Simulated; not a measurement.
# Notes on MgTe$_{2}$

```xyz
3
Lattice="4.5641 -0.0187 0.0828 -2.2983 3.8564 -0.0543 0.1348 -0.0244 7.7824" Properties=species:S:1:pos:R:3 pbc="T T T"
Mg   -0.2651    2.5632    0.1410
Te   -0.3296    2.3395    2.6766
Te    2.2817    1.2366    6.9987
```

Method: PBE, no spin polarisation; PAW, plane waves to 420 eV, 5×5×3 (shifted by 0, 0.5, 0.5 steps) mesh, fermi-dirac occupations (width 0.0247 eV), atoms fixed.

Q: Which atom feels the largest force, and which way?

A: The largest is on Te2: 1.39 eV/Å, components (-0.04, -0.17, 1.38). It makes 178° with the line to a nearest neighbour, Mg1 at 2.55 Å, pointing away from it.

Q: What does the stress say?

A: The pressure is 0.6 GPa (compression positive), so with the atoms held at these fractions the cell would first expand; the forces are large, so a full relaxation may end otherwise. The principal stresses -1.6, 0.0, 3.6 GPa differ, so its shape would change too.

Q: How is the charge shared?

A: Bader charges in e: Mg +1.52, Te -1.09 to -0.43. In the mean Mg gives up most and Te takes most.

Q: Is there a gap?

A: It is a metal, with about 6.1 states/eV a cell as the mean within 0.25 eV of the Fermi level, mostly Te p (99 %).

Q: Describe some of the short contacts.

A: Mg–Te at 2.55 Å: least valence density 0.29 e/Å³ and ELF 0.21 there. Both are smooth PAW fields, read partly inside the augmentation spheres.

Q: What is the formation energy?

A: 0.14 eV an atom against the elements' usual phases (free molecules for gases, crystals otherwise, with no correction for O₂ or N₂), so at this geometry it isn't bound against them. Relaxing would lower it.

Origin: a cell with a point defect, so it need not be a known compound. Caveats: many states at the Fermi level without spin polarisation, so a magnetic state may lie lower; the k mesh is coarse if the cell is a metal.

Cost: the run behind this (3 atoms in its input) took 12 s of wall time on 2 threads (processor not recorded). The program was a development build.
